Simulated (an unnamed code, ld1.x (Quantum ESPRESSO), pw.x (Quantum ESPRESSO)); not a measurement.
# From atom to crystal: ultrasoft potential for aluminium (Al)

* Element: aluminium (Al)
* Generator: ld1.x (Quantum ESPRESSO) 7.5
* Type: ultrasoft
* Functional: PBEsol
* Relativity: scalar-relativistic
* Frozen core: [Ne]
* Valence charge: 3
* Reference configuration: 3s2 3p1
* Partial waves: 3s (bound): rcut 1.40, rcutus 1.90 bohr; 3s channel at -0.05 Ry: rcut 1.40, rcutus 1.90 bohr; 3p (bound): rcut 1.84, rcutus 2.00 bohr; 3p channel at 0.45 Ry: rcut 1.84, rcutus 2.00 bohr; 3d channel at 0.4 Ry: rcut 1.54, rcutus 1.64 bohr
* Local potential: all-electron potential smoothed inside 1.70 bohr (lloc = -1)
* Core correction: none
* Augmentation charge: built from norm-conserving waves at rcut, not smoothed further

Crystal test: bcc Al in pw.x 7.5, no spin, 14³ k-points, Fermi–Dirac smearing 0.01 Ry, cutoffs 40/600 Ry. The reference is all-electron LAPW (unnamed code) with the same functional, mesh and smearing; V0 and B0 come from Birch–Murnaghan fits to the pressures at five volumes. Errors are pseudo minus all-electron; Δ is the rms difference of the E(V) curves that follow from these fits, minima aligned, over ±6 % about the mean V0. Mesh and smearing are coarse, so the numbers serve the comparison and aren't converged zero-temperature values; the lattice is a test structure that the element need not adopt.

```tsv
V (Å³/atom)	P all-electron (GPa)	P pseudo (GPa)
15.746	4.37	4.66
16.161	2.13	2.44
16.575	0.16	0.48
16.989	-1.55	-1.24
17.404	-3.06	-2.74
```

All-electron: a0 = 3.215 Å (V0 = 16.61 Å³/atom), B0 = 72.6 GPa.

Pseudopotential: mean pressure error (GPa): +0.31; a0 (Å): 3.220; a0 error (%): +0.15; B0 error (%): -2.0; Δ (meV/atom): 1.1.

Task: At the middle volume, how do free energy and pressure move when the wave cutoff is lowered (ecutrho held at 600 Ry)?

Result:

| cutoff (Ry) | shift of F (meV/atom) | shift of P (GPa) |
| --- | --- | --- |
| 18 | +12.9 | +0.01 |
| 24 | +3.7 | -0.02 |
| 32 | +0.8 | -0.01 |

The run at the middle volume (104 k-points, 6 iterations) took about 6.9 s on one core of a shared host (Neoverse-V1, 64 threads, 495 GiB, load 24).
